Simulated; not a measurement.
KCl built on the zincblende prototype, relaxed with r2SCAN, was run under altered settings. All numbers are computed, without spin polarisation but where a row says otherwise.

```
CELL_PARAMETERS angstrom
0.00000 3.50728 3.50728
3.50728 0.00000 3.50728
3.50728 3.50728 0.00000
ATOMIC_POSITIONS crystal
K 0.00000 0.00000 0.00000
Cl 0.25000 0.25000 0.25000
```

The base run's other keys:
```yaml
kpoints:
  mp_grid: { grid: [4, 4, 4] }
hamiltonian:
  xc: pbe
scf:
  occupations: { method: fixed }
  n_extra_bands: 4
```

It takes 6 iterations with 1687 plane waves at 420 eV and 8 k points, and leaves a mean stress of +0.28 GPa. The gap over this mesh is 4.775 eV. It ran on 4 threads of Arm Neoverse N1, on a shared host.

Outcomes, with energy and stress as changes against the base:
```csv
setting,outcome,ΔF (meV/atom),Δ mean stress (GPa),gap on the mesh (eV),iterations,wall time
basis.ecutwfc: 500,converged,0.0,0.00,4.775,6,0.88 s
scf.occupations: gaussian 0.5,converged,0.0,0.00,4.775,6,0.78 s
basis.ecutwfc: 750,converged,-0.1,0.00,4.775,6,1.2 s
accuracy: low,converged,0.0,0.00,4.775,6,0.82 s
scf.mixing.beta: 1.0,converged,0.0,0.00,4.775,6,0.78 s
scf.n_extra_bands: 1,converged,0.0,0.00,4.775,6,0.76 s
scf.occupations: cold 0.05,converged,0.0,0.00,4.775,4,0.72 s
hamiltonian.xc: r2scan (cutoff then 500 eV),converged,–,-0.27,5.351,6,2.1 s
"kpoints.mp_grid.shift: [0, 0, 0.5]","converged, warned",0.0,0.00,5.027,6,0.96 s
hamiltonian.pseudopotentials: nc (cutoff then 850 eV),converged,–,-0.01,4.776,7,1.3 s
hamiltonian.dispersion: d4,"converged, warned",-98,-0.40,4.775,6,0.85 s
basis.xc_grid: 3,converged,0.0,0.00,4.775,6,0.91 s
magnetization.initial_magnetization: 0.5,refused,–,–,–,–,0.05 s
```
A dash marks a value that wasn't obtained or can't be compared. Stress is positive in compression. Its mean hides that meshes of lower symmetry stress the axes unequally. The base took 0.83 s.

- hamiltonian.xc: r2scan. The cutoff follows the functional, from 420 to 500 eV. The mean stress moves by -0.27 GPa and the gap on the mesh by +0.575 eV (to 5.351). It's another functional on the same cell, so totals aren't comparable.
- kpoints.mp_grid.shift: [0, 0, 0.5]. The free energy moves by 0.0 meV an atom, the mean stress by 0.00 GPa and the gap on the mesh by +0.251 eV (to 5.027). The mesh breaks the crystal's symmetry, so the stress, and any force that symmetry no longer fixes, lose it too. The gap changes mostly because other points are sampled; a mesh that misses a band edge overestimates it. Warned: symmetry narrowed by mesh.
- hamiltonian.dispersion: d4. The free energy moves by -98 meV an atom, the mean stress by -0.40 GPa and the gap on the mesh by 0.000 eV (to 4.775). A pairwise correction adds to energy, forces and stress and leaves the bands alone. Warned: dispersion switch in reach.
- magnetization.initial_magnetization: 0.5. The program doesn't start. Error: inconsistent input (scf.occupations.method, magnetization): a σ = 0 step fill (method: fixed, or a smearing width below the step floor) with no hard lock on the total moment puts the same N_el/2 bands in each spin channel, which gives a total moment of zero, but the starting moments sum to +0.5000 μB […]

Within 1 meV an atom, 0.1 GPa and 0.005 eV of the base stay: basis.ecutwfc: 500; scf.occupations: gaussian 0.5; basis.ecutwfc: 750; accuracy: low; scf.mixing.beta: 1.0; scf.n_extra_bands: 1; scf.occupations: cold 0.05; basis.xc_grid: 3.
